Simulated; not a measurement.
MgTe in the h-MgO structure, relaxed with r2SCAN, was run under altered settings. All numbers are computed, without spin polarisation but where a row says otherwise.

```xyz
4
Lattice="4.8676 0.0000 0.0000 -2.4338 4.2155 0.0000 0.0000 0.0000 6.2027" Properties=species:S:1:pos:R:3 pbc="T T T"
Mg    0.0000    2.8103    1.5507
Mg    2.4338    1.4052    4.6520
Te    2.4338    1.4052    1.5507
Te    0.0000    2.8103    4.6520
```

The base run's other keys:
```yaml
kpoints:
  mp_grid: { grid: [6, 6, 2] }
hamiltonian:
  xc: hse06
scf:
  occupations: { method: fixed }
  n_extra_bands: 5
```

It takes 12 iterations with 2475 plane waves at 420 eV and 14 k points, and leaves a mean stress of -0.11 GPa. The gap over this mesh is 1.322 eV.

Outcomes, with energy and stress as changes against the base:

| setting | outcome | ΔF (meV/atom) | Δ mean stress (GPa) | gap on the mesh (eV) | iterations |
| --- | --- | --- | --- | --- | --- |
| PBE hybrid, exx coeff 0.75, omega 0.1 1/Å | converged | – | -1.6 | 3.758 | 16 |
| PBE hybrid, exx coeff 1.0, omega 0.3 1/Å | converged | – | -1.7 | 2.892 | 21 |
| basis.ecutwfc: 160 | converged, warned | +23108 | -2.6 | 1.597 | 13 |
| scf.n_extra_bands: 0 | converged | 0.0 | 0.0 | 1.322 | 13 |

A dash marks a value that wasn't obtained or can't be compared. Stress is positive in compression. The base's mesh is coarse for a hybrid, so its own values aren't converged.

- PBE hybrid, exx coeff 0.75, omega 0.1 1/Å. That is 75 % exact exchange, screened with ω = 0.1 1/Å, against HSE06's 25 % screened at 0.208 1/Å. The mean stress moves by -1.6 GPa and the gap on the mesh by +2.436 eV (to 3.758). Totals of different functionals aren't comparable. The program warns that on this mesh the truncation of the exchange isn't bounded, so part of the change can be an error of the mesh.
- PBE hybrid, exx coeff 1.0, omega 0.3 1/Å. That is 100 % exact exchange, screened with ω = 0.3 1/Å, against HSE06's 25 % screened at 0.208 1/Å. The mean stress moves by -1.7 GPa and the gap on the mesh by +1.570 eV (to 2.892). Totals of different functionals aren't comparable.
- basis.ecutwfc: 160. 565 plane waves in place of 2475. The free energy moves by +23108 meV an atom, the mean stress by -2.6 GPa (single components by up to 12.5) and the gap on the mesh by +0.276 eV (to 1.597). The basis is too small: these are errors of the cutoff. Warned: cutoff below recommended.

Within 1 meV an atom, 0.1 GPa and 0.005 eV of the base stay: scf.n_extra_bands: 0.

No spin-orbit coupling is included; it can move band edges with weight on the heavy atoms by tenths of an eV.

The stress of a hybrid is loosely converged in these runs.

The meshes of the hybrids are coarse, so their gaps aren't converged to the digits shown.

Cost: 5 timed runs behind this (inputs of 4 atoms) needed 9.1 to 42 s of wall time each (median 29 s), on 4 threads (processor not recorded). For example: HSE06 single point, 29 s. Launch command: `dft run input.yaml --threads 4 --pin off --max-ram 3686MiB --backend cpu --events-out ev --progress --plain --runs-dir out`. The program was a development build.
